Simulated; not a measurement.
Input

```yaml
crystal:
  lattice:
    - [4.9960273309, 0.0, 0.0]
    - [0.0, 4.9960273309, 0.0]
    - [0.0, 0.0, 4.9960273309]
  atoms:
    - { symbol: Mo, position: [0.0, 0.0, 0.0] }
    - { symbol: Mo, position: [0.5, 0.5, 0.5] }
    - { symbol: Mo, position: [0.25, 0.0, 0.5] }
    - { symbol: Mo, position: [0.75, 0.0, 0.5] }
    - { symbol: Mo, position: [0.5, 0.25, 0.0] }
    - { symbol: Mo, position: [0.5, 0.75, 0.0] }
    - { symbol: Mo, position: [0.0, 0.5, 0.25] }
    - { symbol: Mo, position: [0.0, 0.5, 0.75] }
hamiltonian:
  xc: rpbe
  pseudopotentials:
    kind: paw
    paw:
      Mo: "pseudopotentials/Mo.paw"
basis:
  ecutwfc: 420
  fft_grid_basis: typed
kpoints:
  mp_grid: { grid: [5, 5, 5], shift: [0, 0, 0] }
magnetization:
  spin_polarized: false
scf:
  occupations: { method: fermi_dirac, width: 0.1 }
relax:
  max_steps: 60
  f_tol: 0.01
  cell: {}
```

and its output:

```
Engine: dft, aarch64-unknown-linux-gnu
Pseudopotentials: kind: paw
Pseudopotential: Mo, paw, valence charge 14, recommended cutoff 420 eV (normal) 
Functional definition: RPBE
  parameter kappa = 0.804
  parameter beta = 0.06672455060314922
  exchange = rpbe_x(kappa = kappa, mu = beta*pi^2/3)
  correlation = pbe_c(beta = beta)
Crystal: 8 atoms, lattice volume = 124.702 Å³
Basis set: ecut = 420 eV, 2469 PW (Γ), exchange–correlation on 72×72×72 points (8 copies of the dense FFT grid, shifted against one another)
Bands: 68, of which v1, the nominal top of the filled ones, is band 56 counted from 1 (55 counted from 0)
Symmetry: 48 space group operations
Space group: Pm-3n (ITA 223), of the structure as read, at distance tolerance 5.0e-5 Å
k-points: 10 of 125
Non-local potential: Mo, projectors of the file, l = 0: 3, l = 1: 2, l = 2: 2, l = 3: 1
PAW form: soft (Blöchl's): semilocal exchange-correlation on the pseudo side does not see the compensation charge
PAW frozen core: Mo, regenerated for the run's functional, and the local potential with it (the file was generated under x = pbe(κ = 0.804, μ = 0.2195149727645171), c = pbe(β = 0.06672455060314922))
PAW one-centre angular grid: Mo, 590 points (default); XC on 64 Gauss nodes
Initial density: superposition of atomic densities (neutral atoms: chi_scale 0, normalization atom), corrected by the library's trained network
Initial wavefunctions: pseudopotential atomic-orbital guess
Functional: x = rpbe, c = pbe(β = 0.06672455060314922)
SCF iter   1: F=—  HF=-39703.463976 eV  |F-HF|=—  |Δ(HF+E_count)|=         —  Δρ=5.10e-3  dr2=1.81e-2  ethr=1.77e-3  ⟨swp⟩=4.3  Hψ=2171  notcnv=0
SCF iter   2: F=—  HF=-39703.463387 eV  |F-HF|=—  |Δ(HF+E_count)|=   5.88e-4  Δρ=2.90e-3  dr2=5.53e-3  ethr=1.61e-5  ⟨swp⟩=1.8  Hψ=831  notcnv=0
SCF iter   3: F=—  HF=-39703.462494 eV  |F-HF|=—  |Δ(HF+E_count)|=   8.93e-4  Δρ=3.44e-4  dr2=8.17e-5  ethr=4.94e-6  ⟨swp⟩=2.5  Hψ=1065  notcnv=0
SCF iter   4: F=—  HF=-39703.462460 eV  |F-HF|=—  |Δ(HF+E_count)|=   3.36e-5  Δρ=5.42e-5  dr2=1.81e-6  ethr=7.30e-8  ⟨swp⟩=2.3  Hψ=1077  notcnv=0
iter 5 did not close the SCF: its close was put off for the readings that it lacked (scf_convergence_deferred on its scf_iter line)
SCF iter   5: F=-39703.462461 eV  HF=-39703.462461 eV  |F-HF|=2.27e-8  |Δ(HF+E_count)|=   3.59e-7  Δρ=8.83e-6  dr2=6.24e-8  ethr=1.61e-9  ⟨swp⟩=2.8  Hψ=1257  notcnv=0
SCF iter   6: F=-39703.462461 eV  HF=-39703.462461 eV  |F-HF|=8.08e-10  |Δ(HF+E_count)|=   3.75e-9  Δρ=1.51e-6  dr2=2.49e-9  ethr=5.57e-11  ⟨swp⟩=2.0  Hψ=2030  notcnv=0
SCF 1 converged in 6 iterations: F = -39703.462461 eV  dr2 = 2.49e-9
...
iter 5 did not close the SCF: its close was put off for the readings that it lacked (scf_convergence_deferred on its scf_iter line)
SCF iter   5: F=-39703.635006 eV  HF=-39703.635006 eV  |F-HF|=7.28e-12  |Δ(HF+E_count)|=  5.09e-11  Δρ=6.27e-8  dr2=4.23e-12  ethr=1.00e-12  ⟨swp⟩=1.0  Hψ=680  notcnv=0
SCF iter   6: F=-39703.635006 eV  HF=-39703.635006 eV  |F-HF|=1.46e-11  |Δ(HF+E_count)|=  1.46e-11  Δρ=1.55e-8  dr2=1.00e-13  ethr=1.00e-12  ⟨swp⟩=2.0  Hψ=1879  notcnv=0
SCF 5 converged in 6 iterations: F = -39703.635006 eV  dr2 = 1.00e-13
relax step   5: F+E_penalty+E_count = -39703.63500591 eV  Δ(F+E_penalty+E_count) = -2.060e-3 eV  max|allowed force component| = 2.877e-17 eV/Å  Δτ_max = 0.0000 Å  P = -0.025 GPa  Ω = 129.970 Å³  stress off target by 2.49e-2 GPa  SCF on the basis re-selected at this cell (its energy is not comparable with the rows above)  (6 SCF iters)
basis re-selected at this cell: Δ(F+E_penalty+E_count) = -2.060e-3 eV, ΔP = -0.010 GPa vs the last step (what re-selecting the basis moved, of the pressure what is left beyond the Pulay correction that the steps carried, after the strain that the cell walked since its last selection, with what the two solves' SCF thresholds leave and, on support functions, any second-order correction that the steps lacked; it is no measure of the basis error at this ecutwfc). This SCF's stress stands 2.49e-2 GPa from its target on what of the cell is left free (relax.cell.stress_tol is 5.00e-2 GPa) and its largest allowed force component is 2.88e-17 eV/Å (relax.f_tol is 1.00e-2 eV/Å): within both
SCF converged after 6 iterations
Free energy (F): -39703.635006 eV
Harris-Foulkes:  -39703.635006 eV  (|F-HF|=1.46e-11)
Internal energy: -39703.487842 eV  (E = F + TS)
E sigma→0 (E₀):  -39703.561424 eV
Entropy (-TS):   -0.147164 eV (-18.395 meV/atom)
Fermi energy:    19.947155 eV
--- Per-component energies (eV) ---
  E_band       = -531.885524
  E_kinetic    = 3518.960830
  E_local      = -6547.115312  (includes V_loc(G=0)·N_el)
  E_nonlocal   = 1133.233059
  E_hartree    = 2167.752709
  E_xc         = -1467.029113
  E_vxc        = -1828.481352  (∫ρ·V_xc dr)
  E_paw        = -25663.483938  (= ΣΔE_a)
  E_vpaw       = -1143.988519  (= ΣTr[D̂ρ^β])
  E_aug_tail   = 0.000349  (compensation charges beyond the density's cutoff)
  E_ewald      = -12845.077765
  E_core_change = -0.728661  (= ΣΔE_core)
  E_smearing   = -0.147164  (= −TS)
  E_closure    = -0.000000  (closes the sum)
  Σ components = -39703.635006   (vs F -39703.635006, Δ=0.00e0)
--- Forces (eV/Å), atoms counted from 1 ---
  atom   1  Mo     0.00000000     0.00000000    -0.00000000
  atom   2  Mo    -0.00000000    -0.00000000     0.00000000
  atom   3  Mo     0.00000000    -0.00000000     0.00000000
  atom   4  Mo    -0.00000000     0.00000000    -0.00000000
  atom   5  Mo    -0.00000000    -0.00000000    -0.00000000
  atom   6  Mo     0.00000000    -0.00000000     0.00000000
  atom   7  Mo    -0.00000000     0.00000000    -0.00000000
  atom   8  Mo     0.00000000    -0.00000000     0.00000000
  max |Σ_I F_I| component: 6.36e-18 eV/Å
--- Stress (GPa, compression-positive) ---
       -0.024944       0.000000      -0.000000
        0.000000      -0.024944       0.000000
       -0.000000       0.000000      -0.024944
  P = ⅓ Tr σ = -0.0249 GPa (-0.249 kbar)
--- Relaxed structure (4 steps of the walk, 3 accepted, 1 SCFs on fresh bases) ---
  F+E_penalty+E_count = -39703.63500591 eV   max|allowed force component| = 2.877e-17 eV/Å   (the final SCF, on the basis selected at the relaxed cell)
  cell:  # Å, volume = 129.9695 Å³
    - [5.065400861294381, -3.209883240645393e-35, 5.456801509097168e-34]
    - [-2.888894916580854e-34, 5.065400861294381, 0.0]
    - [5.456801509097168e-34, 0.0, 5.065400861294381]
  atoms:
    - { symbol: Mo, position: [1.8822865016001113e-36, -7.152688706080421e-37, -6.776231405760401e-37] }
    - { symbol: Mo, position: [0.5, 0.5, 0.5] }
    - { symbol: Mo, position: [0.25, -1.8985996512806454e-35, 0.5] }
    - { symbol: Mo, position: [0.7500000000000002, 2.5988102298758867e-35, 0.5] }
    - { symbol: Mo, position: [0.5, 0.25, -5.772345271573673e-37] }
    - { symbol: Mo, position: [0.5, 0.7500000000000002, 5.8476367316376785e-36] }
    - { symbol: Mo, position: [1.1795662076693995e-36, 0.5, 0.25] }
    - { symbol: Mo, position: [-2.0328694217281234e-36, 0.5, 0.7500000000000002] }
```

Launched by

```sh
dft run input.yaml --threads 4 --pin off --max-ram 8192MiB --backend cpu --events-out ev --progress --plain --runs-dir out
```

On 4 threads of Arm Neoverse N1 (shared host) this took about 12 s of wall time and 45 s of CPU time, with 0.52 GiB at the peak.
